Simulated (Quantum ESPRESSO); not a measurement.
A calculation with Quantum ESPRESSO 7.5 of ScSi (ASE script, Cartesian positions):

run.py

```python
import numpy as np
from ase.calculators.espresso import Espresso, EspressoProfile
from ase.io import read

atoms = read('ScSi.xyz')

input_data = {
    'control': {'calculation': 'scf', 'prefix': 'pwscf', 'outdir': './tmp', 'tprnfor': True, 'tstress': True, 'disk_io': 'nowf'},
    'system': {'ecutwfc': 60.0, 'ecutrho': 440.0, 'nbnd': 22, 'occupations': 'smearing', 'smearing': 'fd', 'degauss': 0.00367493},
    'electrons': {'conv_thr': 8e-10, 'electron_maxstep': 120, 'mixing_beta': 0.5},
}
pseudopotentials = {'Sc': 'Sc_ONCV_PBE-1.0.oncvpsp.upf', 'Si': 'Si.pbe-n-rrkjus_psl.1.0.0.UPF'}
profile = EspressoProfile(command='pw.x', pseudo_dir='pseudo')
dft = Espresso(profile=profile, input_data=input_data, pseudopotentials=pseudopotentials, kpts=(8, 8, 5), koffset=(0, 0, 0))
atoms.calc = dft

print(f'energy {atoms.get_potential_energy():.8f} eV')
print('forces (eV/A)')
print(np.round(atoms.get_forces(), 6))
print('stress (eV/A^3, Voigt)')
print(np.round(atoms.get_stress(), 8))
print(f'Fermi level {dft.get_fermi_level():.4f} eV')
```

The input ScSi.xyz:

```xyz
4
Lattice="3.5885129200 0.0000000000 0.0000000000 0.0000000000 3.5885129200 0.0000000000 0.0000000000 0.0000000000 5.5470276200" Properties=species:S:1:pos:R:3 pbc="T T T"
Sc     0.0000000000      1.7942564600      2.7735138100
Sc     1.7942564600      0.0000000000      0.0000000000
Si     1.7942564600      1.7942564600      1.3867569050
Si     1.7942564600      1.7942564600      4.1602707150
```

Potentials or basis: SSSP 1.3 efficiency PBE.

Run with:

```console
$ OMP_NUM_THREADS=1 python run.py
```

The cell was built by a generator and needn't be a form met in nature.

Problem. Write the same calculation in another form: native input, structure typed inline.

Solution. As run:

File pw.in:

```
&CONTROL
  calculation = 'scf'
  prefix = 'pwscf'
  outdir = './tmp'
  pseudo_dir = './pseudo'
  tprnfor = .true.
  tstress = .true.
  disk_io = 'nowf'
/
&SYSTEM
  ibrav = 0
  nat = 4
  ntyp = 2
  ecutwfc = 60
  ecutrho = 440
  nbnd = 22
  occupations = 'smearing'
  smearing = 'fd'
  degauss = 0.00367493
/
&ELECTRONS
  conv_thr = 8d-10
  electron_maxstep = 120
  mixing_beta = 0.5
/
ATOMIC_SPECIES
Sc    44.9559 Sc_ONCV_PBE-1.0.oncvpsp.upf
Si    28.0850 Si.pbe-n-rrkjus_psl.1.0.0.UPF
CELL_PARAMETERS angstrom
   3.5885129200    0.0000000000    0.0000000000
   0.0000000000    3.5885129200    0.0000000000
   0.0000000000    0.0000000000    5.5470276200
ATOMIC_POSITIONS crystal
Sc     0.0000000000    0.5000000000    0.5000000000
Sc     0.5000000000    0.0000000000    0.0000000000
Si     0.5000000000    0.5000000000    0.2500000000
Si     0.5000000000    0.5000000000    0.7500000000
K_POINTS automatic
8 8 5 0 0 0
```

Potentials or basis: SSSP 1.3 efficiency PBE.

Launch:

```console
$ OMP_NUM_THREADS=1 pw.x -in pw.in > pw.out
```

Both were run:

|  | ASE script, Cartesian positions | native input, structure typed inline |
| --- | --- | --- |
| Pressure | 41.6 GPa | 41.6 GPa |
| Band gap on the k mesh | none (metal or under the smearing width) | none (metal or under the smearing width) |

Keys that steer only the numerical path or the files written may differ.

Caveat: the pressure on the cell as given is tens of GPa.

Cost: of two timed runs behind this (PBE single point; inputs of 4 atoms), the shorter took 65 s of wall time and the longer 75 s, on one thread of Intel Xeon Platinum 8488C (Sapphire Rapids). The hosts were shared, so the times are rough.
